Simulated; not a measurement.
## Sb started on a Pb site in rocksalt PbS, 64 atoms, charge +1

All numbers come from an electronic-structure code (PAW, plane waves, no spin–orbit coupling) at the single k point (¼, ¼, ¼) without its symmetry partners. The atoms were relaxed with PBEsol in a fixed cell; other functionals are single points on those atoms unless said otherwise. The valence top and gap of the host come from its small cell on a dense mesh, with the band extrema sought between the mesh points, lined up by the mean potential, PBEsol gap 0.19 eV, HSE06 gap 0.71 eV, r²SCAN gap 0.55 eV. The charge correction uses an assumed dielectric constant of 170.

Relaxed structure:

```yaml
crystal:
  lattice:
    - [11.80000, 0.00000, 0.00000]
    - [0.00000, 11.80000, 0.00000]
    - [0.00000, 0.00000, 11.80000]
  atoms:
    - { symbol: S, position: [0.25038, 0.99966, 0.99969] }
    - { symbol: S, position: [0.25146, 0.99945, 0.49964] }
    - { symbol: S, position: [0.25158, 0.49960, 0.99970] }
    - { symbol: S, position: [0.26137, 0.49944, 0.49963] }
    - { symbol: S, position: [0.74962, 0.99999, 0.00009] }
    - { symbol: S, position: [0.74844, 0.00006, 0.50015] }
    - { symbol: S, position: [0.74856, 0.50005, 0.00028] }
    - { symbol: S, position: [0.73736, 0.50010, 0.50030] }
    - { symbol: S, position: [0.99972, 0.25034, 0.99969] }
    - { symbol: S, position: [0.99964, 0.25150, 0.49963] }
    - { symbol: S, position: [0.00019, 0.74959, 0.00011] }
    - { symbol: S, position: [0.00032, 0.74846, 0.50016] }
    - { symbol: S, position: [0.49967, 0.25145, 0.99967] }
    - { symbol: S, position: [0.49963, 0.26181, 0.49963] }
    - { symbol: S, position: [0.50027, 0.74844, 0.00025] }
    - { symbol: S, position: [0.50033, 0.73774, 0.50026] }
    - { symbol: S, position: [0.99968, 0.99957, 0.25040] }
    - { symbol: S, position: [0.00010, 0.00006, 0.74964] }
    - { symbol: S, position: [0.99956, 0.49953, 0.25153] }
    - { symbol: S, position: [0.00003, 0.50011, 0.74852] }
    - { symbol: S, position: [0.49965, 0.99952, 0.25155] }
    - { symbol: S, position: [0.50014, 0.00010, 0.74851] }
    - { symbol: S, position: [0.49954, 0.49950, 0.26231] }
    - { symbol: S, position: [0.50014, 0.50010, 0.73837] }
    - { symbol: S, position: [0.24981, 0.24985, 0.25000] }
    - { symbol: S, position: [0.25022, 0.24998, 0.74935] }
    - { symbol: S, position: [0.25009, 0.74918, 0.25033] }
    - { symbol: S, position: [0.25049, 0.74940, 0.74973] }
    - { symbol: S, position: [0.74915, 0.25021, 0.25013] }
    - { symbol: S, position: [0.74963, 0.25053, 0.74952] }
    - { symbol: S, position: [0.74949, 0.74962, 0.25061] }
    - { symbol: S, position: [0.74984, 0.74987, 0.74995] }
    - { symbol: Pb, position: [0.99958, 0.99931, 0.99961] }
    - { symbol: Pb, position: [0.99964, 0.99950, 0.49966] }
    - { symbol: Pb, position: [0.99959, 0.49956, 0.99958] }
    - { symbol: Pb, position: [0.00003, 0.49947, 0.49964] }
    - { symbol: Pb, position: [0.49951, 0.99954, 0.99967] }
    - { symbol: Pb, position: [0.49964, 0.99967, 0.49968] }
    - { symbol: Pb, position: [0.49951, 0.49944, 0.99959] }
    - { symbol: Pb, position: [0.24872, 0.24871, 0.99911] }
    - { symbol: Pb, position: [0.24795, 0.24807, 0.49939] }
    - { symbol: Pb, position: [0.24910, 0.74989, 0.99970] }
    - { symbol: Pb, position: [0.24892, 0.75044, 0.49956] }
    - { symbol: Pb, position: [0.75011, 0.24912, 0.99977] }
    - { symbol: Pb, position: [0.75050, 0.24875, 0.49972] }
    - { symbol: Pb, position: [0.75042, 0.75038, 0.00006] }
    - { symbol: Pb, position: [0.75118, 0.75136, 0.50011] }
    - { symbol: Pb, position: [0.24864, 0.99912, 0.24880] }
    - { symbol: Pb, position: [0.24916, 0.99969, 0.75024] }
    - { symbol: Pb, position: [0.24804, 0.49924, 0.24815] }
    - { symbol: Pb, position: [0.24896, 0.49965, 0.75027] }
    - { symbol: Pb, position: [0.75016, 0.99954, 0.24912] }
    - { symbol: Pb, position: [0.75050, 0.00005, 0.75076] }
    - { symbol: Pb, position: [0.75043, 0.49949, 0.24896] }
    - { symbol: Pb, position: [0.75121, 0.49996, 0.75128] }
    - { symbol: Pb, position: [0.99928, 0.24865, 0.24874] }
    - { symbol: Pb, position: [0.99963, 0.24917, 0.75028] }
    - { symbol: Pb, position: [0.99969, 0.75014, 0.24920] }
    - { symbol: Pb, position: [0.00018, 0.75049, 0.75057] }
    - { symbol: Pb, position: [0.49932, 0.24794, 0.24815] }
    - { symbol: Pb, position: [0.49968, 0.24899, 0.75045] }
    - { symbol: Pb, position: [0.49968, 0.75039, 0.24905] }
    - { symbol: Pb, position: [0.50003, 0.75124, 0.75134] }
    - { symbol: Sb, position: [0.50011, 0.49970, 0.49958] }
```

Chemical potentials μ are those of reference phases of the elements at zero temperature by the same functional (the usual solids, diamond for C, grey Sn, and the molecules H2, N2, O2, F2, Cl2, Br2 and S8).

| functional | E(defect) − E(host) − Σ nμ + q·E_VBM (eV) | monopole (eV) | alignment (eV) | formation energy at E_F = VBM (eV) | moment (μB) | wall time, shared host |
| --- | --- | --- | --- | --- | --- | --- |
| PBEsol | 0.83 | 0.01 | 0.01 | 0.85 | 0 (no spin) | 4 s on NVIDIA GB200 (relaxation) |
| HSE06 | 0.86 | 0.01 | 0.01 | 0.88 | 0 (no spin) | 31 s on NVIDIA GB200 |
| r²SCAN | 1.11 | 0.01 | 0.01 | 1.13 | 0 (no spin) | 5.9 s on NVIDIA GB200 |

(1) How does the monopole term follow by hand for this cubic cell?

All elements are taken at their own reference at once; growth conditions shift these energies, within the limits that competing phases set.

One k point and a cell of this size can leave errors of several tenths of an eV in such numbers.

## Answers

(1) q²·α·e²/(4πε₀)/(2εL) with the Madelung constant α = 2.837 and e²/4πε₀ = 14.40 eV·Å: 1 × 2.837 × 14.40 / (2 × 170 × 11.800) = 0.01 eV.
